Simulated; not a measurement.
An input:

```yaml
crystal:
  lattice:
    - [-2.9650607067, 2.9634981355, 1.5779768674]
    - [2.9634981355, -2.9650607067, 1.5779768674]
    - [2.9844983962, 2.9844983962, -1.5808387195]
  atoms:
    - { symbol: Sb, position: [0.0001435861, 0.9998564139, 0.0] }
    - { symbol: Sb, position: [0.7498564139, 0.2501435861, 0.5] }
hamiltonian:
  xc: r2scan
  pseudopotentials:
    kind: paw
    paw:
      Sb: "pseudopotentials/Sb.paw"
basis:
  ecutwfc: 500
  fft_grid_basis: typed
kpoints:
  mp_grid: { grid: [13, 13, 8], shift: [0, 0, 0] }
magnetization:
  spin_polarized: false
scf:
  occupations: { method: fermi_dirac, width: 0.1 }
  lower_state_search: "off"
output:
  stress: true
  write_density: true
  write_potential: true
  elf: true
  volumetric_format: npy
```

Terminal output

```
Engine: dft, x86_64-unknown-linux-gnu
Pseudopotentials: kind: paw
Pseudopotential: Sb, paw, valence charge 15, recommended cutoff 500 eV (meta_gga) 
Functional definition: r2SCAN
  parameter k0 = 0.174
  parameter k1 = 0.065
  parameter a1 = 4.9479
  exchange = r2scan_x(k0 = k0, k1 = k1, a1 = a1)
  correlation = r2scan_c
Crystal: 2 atoms, lattice volume = 55.826 Å³
Basis set: ecut = 500 eV, 1433 PW (Γ), exchange–correlation on 144×144×144 points (64 copies of the dense FFT grid, shifted against one another)
Bands: 19, of which v1, the nominal top of the filled ones, is band 15 counted from 1 (14 counted from 0)
Symmetry: 4 space group operations
Space group: C2/c (ITA 15), of the structure as read, at distance tolerance 3.8e-5 Å
k-points: 371 of 1352
Non-local potential: Sb, projectors of the file, l = 0: 2, l = 1: 2, l = 2: 2, l = 3: 2
PAW form: soft (Blöchl's): semilocal exchange-correlation on the pseudo side does not see the compensation charge
PAW frozen core: Sb, regenerated for the run's functional (the file was generated under x = pbe(κ = 0.804, μ = 0.2195149727645171), c = pbe(β = 0.06672455060314922))
PAW one-centre angular grid: Sb, 590 points (default); XC on 160 Gauss nodes
Initial density: superposition of atomic densities (neutral atoms: chi_scale 0, normalization atom), corrected by the library's trained network
Initial wavefunctions: pseudopotential atomic-orbital guess
Functional: x = r2scan, c = r2scan; τ floored in thin density (d = 2e-4 eV/Å³)
SCF iter   1: F=-12997.888323 eV  HF=-12997.871927 eV  |F-HF|=1.64e-2  |Δ(HF+E_count)|=         —  Δρ=4.97e-3  dr2=5.73e-3  dr2_τ=5.73e-4  ethr=1.77e-3  ⟨swp⟩=6.0  Hψ=37350  notcnv=0
SCF iter   2: F=-12997.889377 eV  HF=-12997.888276 eV  |F-HF|=1.10e-3  |Δ(HF+E_count)|=   1.63e-2  Δρ=2.64e-3  dr2=2.25e-3  dr2_τ=2.88e-5  ethr=1.91e-5  ⟨swp⟩=2.0  Hψ=18113  notcnv=0  defer=8
SCF iter   3: F=-12997.889514 eV  HF=-12997.889461 eV  |F-HF|=5.35e-5  |Δ(HF+E_count)|=   1.18e-3  Δρ=9.35e-4  dr2=3.88e-4  dr2_τ=1.49e-5  ethr=7.52e-6  ⟨swp⟩=2.2  Hψ=9709  notcnv=0  defer=8
SCF iter   4: F=-12997.889575 eV  HF=-12997.889570 eV  |F-HF|=4.73e-6  |Δ(HF+E_count)|=   1.10e-4  Δρ=1.81e-4  dr2=1.76e-5  dr2_τ=2.03e-7  ethr=1.29e-6  ⟨swp⟩=2.4  Hψ=12087  notcnv=0  defer=8
SCF iter   5: F=-12997.889577 eV  HF=-12997.889576 eV  |F-HF|=7.27e-8  |Δ(HF+E_count)|=   6.11e-6  Δρ=6.19e-5  dr2=1.95e-6  dr2_τ=4.68e-8  ethr=5.87e-8  ⟨swp⟩=2.3  Hψ=9564  notcnv=0  defer=8
SCF iter   6: F=-12997.889577 eV  HF=-12997.889577 eV  |F-HF|=1.74e-8  |Δ(HF+E_count)|=   2.83e-7  Δρ=6.72e-6  dr2=1.83e-8  dr2_τ=5.55e-10  ethr=3.33e-10  ⟨swp⟩=7.2  Hψ=49057  notcnv=0
SCF 1 converged in 6 iterations: F = -12997.889577 eV  dr2 = 1.83e-8
SCF converged after 6 iterations
Free energy (F): -12997.889577 eV
Harris-Foulkes:  -12997.889577 eV  (|F-HF|=1.74e-8)
Internal energy: -12997.854510 eV  (E = F + TS)
E sigma→0 (E₀):  -12997.872043 eV
Entropy (-TS):   -0.035067 eV (-17.534 meV/atom)
Fermi energy:    11.084872 eV
--- Per-component energies (eV) ---
  E_band       = -325.798880
  E_kinetic    = 412.831108
  E_local      = -2993.539203  (includes V_loc(G=0)·N_el)
  E_nonlocal   = 725.371491
  E_hartree    = 1366.599341
  E_xc         = -254.851820
  E_vxc        = -205.869751  (∫ρ·V_xc dr)
  E_paw        = -9202.881078  (= ΣΔE_a)
  E_vpaw       = -1011.693828  (= ΣTr[D̂ρ^β])
  E_aug_tail   = -0.000001  (compensation charges beyond the density's cutoff)
  E_vtau       = 13.907359  (kinetic-family band-sum trace: ∫τ·v_τ [+ j·A + Jᵃ·Aᵃ] dr)
  E_ewald      = -3052.396421
  E_core_change = 1.012074  (= ΣΔE_core)
  E_smearing   = -0.035067  (= −TS)
  E_closure    = 0.000000  (closes the sum)
  Σ components = -12997.889577   (vs F -12997.889577, Δ=0.00e0)
--- Stress (GPa, compression-positive) ---
        3.076929       0.055858      -0.073527
        0.055858       3.076929      -0.073527
       -0.073527      -0.073527       2.292806
  P = ⅓ Tr σ = 2.8156 GPa (28.156 kbar)
--- Band table (eV; the first three rows and the last of 371) ---
  k-point 0: bands = ["-19.1341", "-19.1013", "-19.0649", "-19.0595", "-18.9810", "-18.9798", "-18.9760", "-18.9748", "-18.9423", "-18.8758", "-2.4092", "3.8885", "7.1500", "7.2346", "13.4360", "14.9045", "14.9416", "15.8638", "15.9816"]
  k-point 1: bands = ["-19.1269", "-19.1017", "-19.0688", "-19.0548", "-18.9844", "-18.9768", "-18.9737", "-18.9737", "-18.9458", "-18.8823", "-2.2762", "3.2664", "7.3892", "7.6288", "13.9144", "13.9724", "14.3221", "15.8940", "16.0613"]
  k-point 2: bands = ["-19.1067", "-19.1020", "-19.0780", "-19.0415", "-18.9952", "-18.9725", "-18.9705", "-18.9669", "-18.9548", "-18.8994", "-1.8788", "2.0466", "7.8497", "8.5121", "12.3837", "13.0582", "15.4776", "15.7076", "15.9217"]
  k-point 370: bands = ["-19.1062", "-19.1062", "-18.9950", "-18.9950", "-18.9900", "-18.9900", "-18.9769", "-18.9769", "-18.9734", "-18.9734", "0.5733", "0.5733", "4.8605", "4.8605", "14.7077", "14.7077", "17.3724", "17.3724", "22.2670"]
```

Launched by

```sh
dft run input.yaml --threads 1 --pin off --max-ram 3584MiB --backend cpu --events-out ev --progress --plain --runs-dir out
```

On 1 thread of Intel(R) Xeon(R) Platinum 8259CL CPU @ 2.50GHz (Skylake/Cascade Lake) (shared host) this took about 76 s of wall time and 76 s of CPU time.
